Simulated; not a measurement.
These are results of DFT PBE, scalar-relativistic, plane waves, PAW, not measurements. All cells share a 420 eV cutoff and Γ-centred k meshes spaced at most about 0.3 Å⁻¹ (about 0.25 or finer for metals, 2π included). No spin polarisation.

Each guess is relaxed in cell and atoms at zero pressure, on a coarse mesh first where it starts far from rest and then on a converged one. The steps can't lower the symmetry of the start, but it can rise. Energies are static (0 K, no zero-point motion).

Two unrelaxed guesses for TaB₃Mo₂:

Guess 1.

```
Ta B Mo
1.0
     4.77392    0.00000    0.00000
    -2.38696    4.13434    0.00000
     0.00000    0.00000    3.94439
Ta B Mo
1 3 2
Direct
  0.00000 0.00000 0.00000
  0.50000 0.50000 0.50000
  0.50000 0.00000 0.50000
  0.00000 0.50000 0.50000
  0.66667 0.33333 0.00000
  0.33333 0.66667 0.00000
```

Guess 2.

```
Ta B Mo
1.0
     3.53042    0.00000    0.00000
    -1.76521    3.05743    0.00000
     0.00000    0.00000    5.91501
Ta B Mo
1 3 2
Direct
  0.00000 0.00000 0.00000
  0.66667 0.33333 0.34622
  0.33333 0.66667 0.65378
  0.00000 0.00000 0.50000
  0.66667 0.33333 0.70070
  0.33333 0.66667 0.29930
```

**Question.** Which guess leads to the lower structure, and by how much?

**Answer.** Guess 2 ends lower, by 0.66 eV/atom. Guess 1: P6/mmm at 13.0 Å³/atom → P6/mmm at 12.3 Å³/atom; Guess 2: P-3m1 at 10.6 Å³/atom → P-3m1 at 11.4 Å³/atom. Counting B atoms around Mo and Ta (those within 1.25 times the shortest such distance or 1.15 times the sum of covalent radii; the shortest distance is added where it is long for a bond), the end of guess 1 has Ta 12 from 3.0 Å, Mo 6 and the end of guess 2 has Ta 6, Mo 6. End of guess 1. Conventional cell: a = 5.188 Å, c = 3.160 Å. Ta has 6 Mo at 3.00 Å, 12 B at 3.04 Å and 2 Ta at 3.16 Å; B is surrounded by 4 Mo at 2.18 Å, 4 B at 2.59 Å and 4 Ta at 3.04 Å; Mo has 6 B at 2.18 Å, 3 Ta at 3.00 Å and 5 Mo at 3.00–3.16 Å. End of guess 2. Conventional cell: a = 3.181 Å, c = 7.817 Å. Ta has 6 B at 2.28 Å, 6 Ta at 3.18 Å and 6 Mo at 3.20 Å; B on a site of symmetry 3m has 3 Mo at 2.23 Å and 3 Ta at 2.28 Å; Mo is surrounded by 6 B at 2.23–2.24 Å, 9 Mo at 3.16–3.18 Å and 3 Ta at 3.20 Å; 1 more site not described.

Cells without such a test can be saddle points. Shaken at random and relaxed again, the end of guess 2 came back. Spin–orbit coupling, which can matter for Ta, is left out.
